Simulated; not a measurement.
**TiGe under pressure**

Theory: DFT LDA, scalar-relativistic, plane waves, PAW. Plane waves to 420 eV; Γ-centred k mesh 12×12×12; Gaussian smearing of 0.01 eV. No spin polarisation. Phonons by linear response, acoustic sum rule imposed.

Relaxed structure:
Space group F-43m (No. 216). a = 5.696 Å, b = 5.696 Å, c = 5.696 Å, α = 90.00°, β = 90.00°, γ = 90.00°
| atom | site | symmetry | x | y | z |
| --- | --- | --- | --- | --- | --- |
| Ti | 4a | -43m | 0.0000 | 0.0000 | 0.0000 |
| Ge | 4d | -43m | 0.2500 | 0.2500 | 0.7500 |

The cell was built by swapping an element in a database structure (itself possibly hypothetical) and relaxing; it need not be the stable form of this composition.

Optical modes at Γ (cm⁻¹) at zero pressure: 260.

Question: Under hydrostatic pressure the same modes lie at 272 cm⁻¹. What is the pressure, and how much has the cell shrunk?

Answer: 4 GPa; the volume is 5.0 % smaller.

Timing: of two timed runs behind this (LDA phonon), the shorter took 39 s of wall time and the longer 43 s, on one thread (processor not recorded). The program was a development build.
